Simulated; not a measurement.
Start of a relaxation of TaAl3N4:

Space group P4/mmm (No. 123). a = 3.333 Å, b = 3.333 Å, c = 9.428 Å, α = 90.00°, β = 90.00°, γ = 90.00°
```csv
atom,site,symmetry,x,y,z
Ta,1c,4/mmm,0.5000,0.5000,0.0000
Al,2g,4mm,0.0000,0.0000,0.2500
Al,1d,4/mmm,0.5000,0.5000,0.5000
N,1a,4/mmm,0.0000,0.0000,0.0000
N,2h,4mm,0.5000,0.5000,0.2500
N,1b,4/mmm,0.0000,0.0000,0.5000
```

Method: DFT PBE, scalar-relativistic, plane waves, PAW. Cutoff 420 eV, Gaussian smearing, Γ-centred meshes. Cell and atoms relax first on a coarse mesh and then on a finer one. In between, the cell is made exact in the group found at 0.06 Å. In metals the finer mesh still leaves noise of several meV/atom or more. The steps can't lower the symmetry of their start. No spin polarisation in the relaxation; trial moments died out in a coarse test.

A guess keeps its type if space group and coordination stay and the shape of the cell changes little (axis ratios within about 15 %, angles within 6°); the volume may change.

Q: Does this structure survive the relaxation?

A: It keeps its type. The symmetry stays P4/mmm (No. 123). The volume per atom shrinks by 29.0 %, from 13.1 to 9.3 Å³. The shortest distance goes from 2.36 Å (Al–N and Ta–N) to 1.99 Å (Al–N). The ratio c/a of the conventional cell changes by a factor of 1.01. Counting neighbours within 15 % of an atom's shortest distance, the start has Al 6, N 6, Ta 6 and the end Al 6, N 6, Ta 6.

The last run used a 12×12×6 mesh (in the run's order of axes) for its 8-atom cell and Gaussian smearing of 0.10 eV. Spin–orbit coupling, which can matter for Ta, is left out. A structure relaxed within its symmetry needn't be a true minimum. Another cell of TaAl3N4 relaxed alike, in P-3m1, lies 35 meV/atom lower, so this cell isn't the stable form at this level.

Wall-clock times with 8 atoms in the input, where recorded: PBE single point (3 runs), 6.5 to 27 s each; PBE cell relaxation (3 runs), 70 s to 2.5 min each. They ran on one thread of Intel Xeon at 2.5 GHz (Skylake/Cascade Lake). Launch command: `dft run input.yaml --threads 1 --pin off --max-ram 2560MiB --backend cpu --events-out ev --progress --plain --runs-dir out`. Each time covers all that its run computed. The hosts were shared with other jobs. The program was a development build.
